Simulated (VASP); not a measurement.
# AlN: convergence, nudged elastic band

AlN, P6_3mc (no. 186), 4 atoms in the cell. PBE, nudged elastic band; PAW potentials Al, N (PBE set). VASP 6.6.1.

Wanted: barrier within 0.02 eV.

Path: polar cell switched through its nonpolar parent at fixed lattice; Moving images: 3.

The series start from Cutoff ENCUT (eV): 500; k mesh: 5 × 5 × 3; SCF threshold EDIFF (eV): 1e-5; PREC: Normal; LREAL: no. Each series keeps the choices made before it, and each single choice may use up half of a tolerance. Times cover all steps of a run.

## Cutoff ENCUT (eV)

| Cutoff ENCUT (eV) | Barrier (eV) | Time (s) |
|---|---|---|
| 350 | 1.067 | 4.8 |
| 400 | 1.061 | 5.2 |
| 450 | 1.054 | 6.4 |
| 500 | 1.053 | 6.6 |
| 550 | 1.053 | 7.1 |
| 600 (reference) | 1.053 | 7.7 |

Chosen: 400, the loosest value from which every tighter one stays within half of the tolerance.

## k mesh

| k mesh | Barrier (eV) | Time (s) |
|---|---|---|
| 3 × 3 × 2 | 1.019 | 5.0 |
| 4 × 4 × 2 | 1.055 | 5.2 |
| 5 × 5 × 3 | 1.061 | 5.2 |
| 7 × 7 × 4 | 1.061 | 7.2 |
| 9 × 9 × 5 (reference) | 1.061 | 8.5 |

Chosen: 4 × 4 × 2.

## SCF threshold EDIFF (eV)

| SCF threshold EDIFF (eV) | Barrier (eV) | Time (s) |
|---|---|---|
| 0.001 | 1.055 | 4.7 |
| 0.0001 | 1.055 | 4.9 |
| 1e-5 | 1.055 | 5.2 |
| 1e-6 (reference) | 1.055 | 5.8 |

Chosen: 0.001.

## PREC

| PREC | Barrier (eV) | Time (s) |
|---|---|---|
| Normal | 1.055 | 4.7 |
| Accurate | 1.054 | 6.1 |

Chosen: Normal; no other choice that stays within half of the tolerance saves 30 % of the time.

## LREAL

| LREAL | Barrier (eV) | Time (s) |
|---|---|---|
| no | 1.055 | 4.7 |
| Auto | 1.056 | 4.7 |

Chosen: no.

## All choices together

| Input | Barrier (eV) | Time (s) |
|---|---|---|
| chosen settings | 1.055 | 4.7 |
| reference settings throughout | 1.054 | 17 |

The tolerance is met.

## The input

INCAR.step1:
```
PREC = Normal
ENCUT = 400
EDIFF = 0.001
ISMEAR = 0
SIGMA = 0.05
LREAL = False
LASPH = True
NELM = 100
ALGO = Normal
LWAVE = False
LCHARG = False
IBRION = 2
NSW = 100
ISIF = 2
EDIFFG = -0.02
POTIM = 0.5
KPAR = 3
```

INCAR.step3:
```
PREC = Normal
ENCUT = 400
EDIFF = 0.001
ISMEAR = 0
SIGMA = 0.05
LREAL = False
LASPH = True
NELM = 100
ALGO = Normal
LWAVE = False
LCHARG = False
IBRION = 1
POTIM = 0.3
NSW = 200
EDIFFG = -0.05
SPRING = -5
IMAGES = 3
```

KPOINTS:
```
Automatic mesh
0
Gamma
  4 4 2
  0 0 0
```

00/POSCAR:
```
AlN
1.0
    3.1130000000      0.0000000000      0.0000000000
   -1.5565000000      2.6959370820      0.0000000000
    0.0000000000      0.0000000000      4.9810000000
Al N
2 2
Direct
    0.6666666667      0.3333333333      0.4988379637
    0.3333333333      0.6666666667      0.9988379637
    0.6666666667      0.3333333333      0.8811620363
    0.3333333333      0.6666666667      0.3811620363
```

01/POSCAR:
```
AlN
1.0
    3.1130000000      0.0000000000      0.0000000000
   -1.5565000000      2.6959370820      0.0000000000
    0.0000000000      0.0000000000      4.9810000000
Al N
2 2
Direct
    0.6666666667      0.3333333333      0.4694189702
    0.3333333333      0.6666666667      0.9694189702
    0.6666666667      0.3333333333      0.9105810298
    0.3333333333      0.6666666667      0.4105810298
```

02/POSCAR:
```
AlN
1.0
    3.1130000000      0.0000000000      0.0000000000
   -1.5565000000      2.6959370820      0.0000000000
    0.0000000000      0.0000000000      4.9810000000
Al N
2 2
Direct
    0.6666666667      0.3333333333      0.4399999766
    0.3333333333      0.6666666667      0.9399999766
    0.6666666667      0.3333333333      0.9400000234
    0.3333333333      0.6666666667      0.4400000234
```

03/POSCAR:
```
AlN
1.0
    3.1130000000      0.0000000000      0.0000000000
   -1.5565000000      2.6959370820      0.0000000000
    0.0000000000      0.0000000000      4.9810000000
Al N
2 2
Direct
    0.6666666667      0.3333333333      0.4105809830
    0.3333333333      0.6666666667      0.9105809830
    0.6666666667      0.3333333333      0.9694190170
    0.3333333333      0.6666666667      0.4694190170
```

04/POSCAR:
```
AlN
1.0
    3.1130000000      0.0000000000      0.0000000000
   -1.5565000000      2.6959370820      0.0000000000
    0.0000000000      0.0000000000      4.9810000000
Al N
2 2
Direct
    0.6666666667      0.3333333333      0.3811619894
    0.3333333333      0.6666666667      0.8811619894
    0.6666666667      0.3333333333      0.9988380106
    0.3333333333      0.6666666667      0.4988380106
```

POSCAR.step1:
```
AlN
1.0
    3.1130000000      0.0000000000      0.0000000000
   -1.5565000000      2.6959370820      0.0000000000
    0.0000000000      0.0000000000      4.9810000000
Al N
2 2
Direct
    0.6666666667      0.3333333333      0.5000000000
    0.3333333333      0.6666666667      0.0000000000
    0.6666666667      0.3333333333      0.8800000000
    0.3333333333      0.6666666667      0.3800000000
```

POSCAR.step2:
```
AlN
1.0
    3.1130000000      0.0000000000      0.0000000000
   -1.5565000000      2.6959370820      0.0000000000
    0.0000000000      0.0000000000      4.9810000000
Al N
2 2
Direct
    0.6666666669      0.3333333331      0.5000000000
    0.3333333335      0.6666666665      0.0000000000
    0.6666666669      0.3333333331      1.1200000000
    0.3333333335      0.6666666665      0.6200000000
```

Commands (each step's output is kept before the next begins):
```
cat potpaw_PBE.64/Al/POTCAR potpaw_PBE.64/N/POTCAR > POTCAR
cp INCAR.step1 INCAR
cp POSCAR.step1 POSCAR
mpirun -np 3 vasp_std > vasp.out
cp POSCAR.step2 POSCAR
mpirun -np 3 vasp_std > vasp.out
# 00 and 04 hold the relaxed ends, the second shifted as a whole so that the mean position stays; the images between are interpolated (linear)
cp INCAR.step3 INCAR
mpirun -np 3 vasp_std > vasp.out
```

Limits: the first guess already met the force threshold, so the band hardly moved.

The chosen input took VASP 6.6.1 4.7 s on 3 cores (Intel Xeon 6975P-C (Granite Rapids)), a shared host.
